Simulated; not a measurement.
An input:

```yaml
crystal:
  lattice:
    - [3.688708295, 0.0, 0.0]
    - [-1.8443541475, 3.1945150906, 0.0]
    - [0.0, 0.0, 5.8791600304]
  atoms:
    - { symbol: Er, position: [0.3333333333, 0.6666666667, 0.25], spin: 2.555 }
    - { symbol: Er, position: [0.6666666667, 0.3333333333, 0.75], spin: 2.555 }
hamiltonian:
  xc: pbe
  pseudopotentials:
    kind: paw
    paw:
      Er: "pseudopotentials/Er.paw"
basis:
  ecutwfc: 420
  fft_grid_basis: typed
kpoints:
  mp_grid: { grid: [13, 13, 7], shift: [0, 0, 0] }
magnetization:
  spin_polarized: true
scf:
  occupations: { method: fermi_dirac, width: 0.05 }
```

Output

```
Warning: where this run starts from atoms, the 4f shell of Er (site 0, from 0) starts with a moment of 2.52 μB, by Hund's first rule and in the place of the 2.56 μB that the deck gives it, the electrons of either spin spread evenly over its orbitals. The first iterations hold it so, then one of them chooses the order of the orbitals in the run's own bands; that SCF has its whole band count from the start. From atoms the spins of two such shells start parallel, and a state with them opposed can lie lower; the other sense is tried behind the close alone, where the run goes by scf.lower_state_search: standard or full and nothing bars that. To start from spheres of the given moment, with no order chosen, type scf.initial_density.shell_occupations: []
Warning: where this run starts from atoms, the 4f shell of Er (site 1, from 0) starts with a moment of 2.52 μB, by Hund's first rule and in the place of the 2.56 μB that the deck gives it, the electrons of either spin spread evenly over its orbitals. The first iterations hold it so, then one of them chooses the order of the orbitals in the run's own bands; that SCF has its whole band count from the start. From atoms the spins of two such shells start parallel, and a state with them opposed can lie lower; the other sense is tried behind the close alone, where the run goes by scf.lower_state_search: standard or full and nothing bars that. To start from spheres of the given moment, with no order chosen, type scf.initial_density.shell_occupations: []
Engine: dft, aarch64-unknown-linux-gnu
Pseudopotentials: kind: paw
Pseudopotential: Er, paw, valence charge 22, recommended cutoff 420 eV (normal) 
Functional definition: PBE
  parameter kappa = 0.804
  parameter beta = 0.06672455060314922
  exchange = pbe_x(kappa = kappa, mu = beta*pi^2/3)
  correlation = pbe_c(beta = beta)
Crystal: 2 atoms, lattice volume = 69.278 Å³
Basis set: ecut = 420 eV, 1387 PW (Γ)
Bands: 30, of which v1, the nominal top of the filled ones, is band 22 counted from 1 (21 counted from 0)
Symmetry: 24 space group operations
Space group: P63/mmc (ITA 194), of the structure as read, at distance tolerance 4.1e-5 Å
Magnetic group: BNS 194.263 (UNI 1493), of the structure as read, at distance tolerance 4.1e-5 Å
k-points: 84 of 1183
Non-local potential: Er, projectors of the file, l = 0: 3, l = 1: 2, l = 2: 2, l = 3: 3
PAW form: soft (Blöchl's): semilocal exchange-correlation on the pseudo side does not see the compensation charge
PAW one-centre angular grid: Er, 590 points (default); XC on 64 Gauss nodes
Initial density: superposition of atomic densities (chi_scale 0.1, normalization cell)
Initial wavefunctions: pseudopotential atomic-orbital guess
Functional: x = pbe(κ = 0.804, μ = 0.2195149727645171), c = pbe(β = 0.06672455060314922)
iter 1 solved again at ethr=5.52e-4 eV; its pass at ethr=3.10e-3 eV (dr2=2.43e-1 eV) is discarded
SCF iter   1: F=—  HF=-24173.452224 eV  |F-HF|=—  |Δ(HF+E_count)|=         —  Δρ=9.14e-3 (↑8.88e-3 ↓9.14e-3)  dr2=1.99e-1  dr2_m=4.12e-3  M=4.827 μB ∫|m|=4.969 μB  β_m=0.30  ethr=5.52e-4  ⟨swp⟩=1.8  Hψ=27165  notcnv=0
spin=Collinear: Kerker preconditioning applied to the charge; magnetization (m = ρ↑ − ρ↓) channel mixes plain (no charge-response kernel on spin).
SCF iter   2: F=—  HF=-24173.514517 eV  |F-HF|=—  |Δ(HF+E_count)|=   6.23e-2  Δρ=5.38e-3 (↑5.38e-3 ↓4.37e-3)  dr2=6.94e-2  dr2_m=2.91e-3  M=4.771 μB ∫|m|=4.964 μB  β_m=0.45  ethr=4.53e-4  ⟨swp⟩=2.5  Hψ=8808  notcnv=0
SCF iter   3: F=—  HF=-24173.475767 eV  |F-HF|=—  |Δ(HF+E_count)|=   3.87e-2  Δρ=3.71e-3 (↑3.71e-3 ↓2.76e-3)  dr2=3.28e-2  dr2_m=1.45e-3  M=4.677 μB ∫|m|=4.986 μB  β_m=0.45  ethr=1.58e-4  ⟨swp⟩=2.5  Hψ=10236  notcnv=0  defer=48
SCF iter   4: F=—  HF=-24173.562215 eV  |F-HF|=—  |Δ(HF+E_count)|=   8.64e-2  Δρ=2.90e-3 (↑1.69e-3 ↓2.90e-3)  dr2=6.60e-3  dr2_m=1.65e-3  M=4.578 μB ∫|m|=4.991 μB  β_m=0.45  ethr=7.46e-5  ⟨swp⟩=2.2  Hψ=8968  notcnv=0  defer=48
...
SCF iter  29: F=—  HF=-24174.405529 eV  |F-HF|=—  |Δ(HF+E_count)|=   3.44e-6  Δρ=8.77e-6 (↑5.58e-6 ↓8.77e-6)  dr2=3.10e-8  dr2_m=1.87e-8  M=4.557 μB ∫|m|=5.217 μB  β_m=1.00  ethr=5.17e-11  ⟨swp⟩=3.3  Hψ=51759  notcnv=0  defer=92
SCF iter  30: F=—  HF=-24174.405534 eV  |F-HF|=—  |Δ(HF+E_count)|=   5.03e-6  Δρ=7.43e-6 (↑6.52e-6 ↓7.43e-6)  dr2=1.84e-8  dr2_m=2.43e-8  M=4.556 μB ∫|m|=5.218 μB  β_m=1.00  ethr=5.17e-11  ⟨swp⟩=4.6  Hψ=66899  notcnv=0  defer=92
SCF iter  31: F=—  HF=-24174.405535 eV  |F-HF|=—  |Δ(HF+E_count)|=   1.22e-6  Δρ=1.62e-5 (↑5.67e-6 ↓1.62e-5)  dr2=2.45e-7  dr2_m=2.13e-8  M=4.557 μB ∫|m|=5.217 μB  β_m=0.84  ethr=4.18e-11  ⟨swp⟩=4.5  Hψ=62581  notcnv=0  defer=92  recentre
SCF iter  32: F=—  HF=-24174.405535 eV  |F-HF|=—  |Δ(HF+E_count)|=   1.42e-7  Δρ=4.53e-6 (↑3.09e-6 ↓4.53e-6)  dr2=2.13e-9  dr2_m=7.66e-9  M=4.557 μB ∫|m|=5.217 μB  β_m=0.92  ethr=4.18e-11  ⟨swp⟩=3.3  Hψ=48976  notcnv=0  defer=92
SCF iter  33: F=—  HF=-24174.405535 eV  |F-HF|=—  |Δ(HF+E_count)|=   3.05e-7  Δρ=4.02e-6 (↑1.51e-6 ↓4.02e-6)  dr2=1.35e-8  dr2_m=1.94e-9  M=4.558 μB ∫|m|=5.216 μB  β_m=0.93  ethr=4.85e-12  ⟨swp⟩=4.4  Hψ=63466  notcnv=0  defer=92
SCF iter  34: F=—  HF=-24174.405535 eV  |F-HF|=—  |Δ(HF+E_count)|=   3.78e-8  Δρ=1.17e-6 (↑4.09e-7 ↓1.17e-6)  dr2=1.45e-9  dr2_m=1.16e-10  M=4.558 μB ∫|m|=5.216 μB  β_m=0.97  ethr=4.85e-12  ⟨swp⟩=3.3  Hψ=48868  notcnv=0  defer=92
SCF iter  35: F=-24174.405535 eV  HF=-24174.405535 eV  |F-HF|=1.18e-9  |Δ(HF+E_count)|=   1.67e-9  Δρ=1.59e-6 (↑1.07e-7 ↓1.59e-6)  dr2=1.25e-9  dr2_m=4.14e-10  M=4.558 μB ∫|m|=5.216 μB  ethr=3.29e-12  ⟨swp⟩=3.0  Hψ=71336  notcnv=0
SCF 2 converged in 35 iterations: F = -24174.405535 eV  dr2 = 1.25e-9
SCF converged after 35 iterations
Magnetization: 4.5580 μB (24.2790 up, 19.7210 down)
Absolute magnetization: 5.2016 μB (∫|ρ↑−ρ↓|, with the PAW one-centre terms)
Spin contamination: 0.3854 ħ² per cell (⟨S²⟩ above its minimum at these occupations)
Per-site moments (μB) at R_I (Å): [(2.374605524281017, 1.4973610015028365), (2.374605524281017, 1.4973610015028365)]
Free energy (F): -24174.405535 eV
Harris-Foulkes:  -24174.405535 eV  (|F-HF|=1.18e-9)
Internal energy: -24174.293805 eV  (E = F + TS)
E sigma→0 (E₀):  -24174.349670 eV
Entropy (-TS):   -0.111730 eV (-55.865 meV/atom)
Fermi energy:    11.134718 eV
--- Per-component energies (eV) ---
  E_band       = -35.160453
  E_kinetic    = 749.204010
  E_local      = -9494.152527  (includes V_loc(G=0)·N_el)
  E_nonlocal   = 1352.923482
  E_hartree    = 4042.920020
  E_xc         = -387.605398
  E_vxc        = -452.303096  (∫ρ·V_xc dr)
  E_paw        = -14263.226830  (= ΣΔE_a)
  E_vpaw       = -276.676782  (= ΣTr[D̂ρ^β])
  E_aug_tail   = 0.000002  (compensation charges beyond the density's cutoff)
  E_ewald      = -6174.356564
  E_smearing   = -0.111730  (= −TS)
  E_closure    = -0.000000  (closes the sum)
  Σ components = -24174.405535   (vs F -24174.405535, Δ=0.00e0)
--- Band table (eV; the first three rows and the last of 644) ---
  k-point 0 ↑: bands = ["-38.4835", "-38.4542", "-12.7744", "-12.4444", "-12.4362", "-12.3825", "-12.3778", "-12.3050", "6.1558", "8.1244", "8.1376", "8.2103", "8.2108", "8.3009", "8.3604", "8.9261", "8.9354", "9.0400", "9.0529", "9.0546", "9.0755", "9.0906", "9.1033", "9.3906", "11.9313", "13.5245", "13.5348", "13.7639", "14.1552", "14.1685"]
  k-point 1 ↑: bands = ["-38.4821", "-38.4557", "-12.7530", "-12.4411", "-12.4329", "-12.3894", "-12.3811", "-12.3252", "6.2861", "8.1236", "8.1387", "8.2080", "8.2117", "8.3041", "8.3572", "8.9213", "8.9381", "9.0396", "9.0538", "9.0573", "9.0718", "9.0926", "9.1060", "9.2018", "11.9396", "13.4582", "13.4684", "13.6285", "14.0433", "14.0559"]
  k-point 2 ↑: bands = ["-38.4780", "-38.4597", "-12.6925", "-12.4319", "-12.4235", "-12.4232", "-12.3904", "-12.3663", "6.6635", "8.1223", "8.1409", "8.2050", "8.2114", "8.3126", "8.3484", "8.6676", "8.9201", "8.9430", "9.0396", "9.0567", "9.0629", "9.0651", "9.0962", "9.1100", "12.0603", "13.2696", "13.3797", "13.3898", "13.7960", "13.8076"]
  k-point 321 ↓: bands = ["-37.3966", "-37.3943", "-12.0771", "-12.0472", "-11.7881", "-11.7588", "-11.7278", "-11.6944", "9.5815", "9.7965", "10.0963", "10.1061", "10.1310", "10.1616", "10.2126", "10.2479", "10.2617", "10.2747", "11.1117", "11.1456", "11.2178", "11.3005", "11.3179", "11.3211", "11.6336", "11.6472", "12.6425", "12.7507", "14.4176", "15.0996"]
```

The f occupation was not exhaustively searched.

Run time: the run behind this (2 atoms in its input) took 4.1 min of wall time on 4 threads (processor not recorded). The program was a development build.
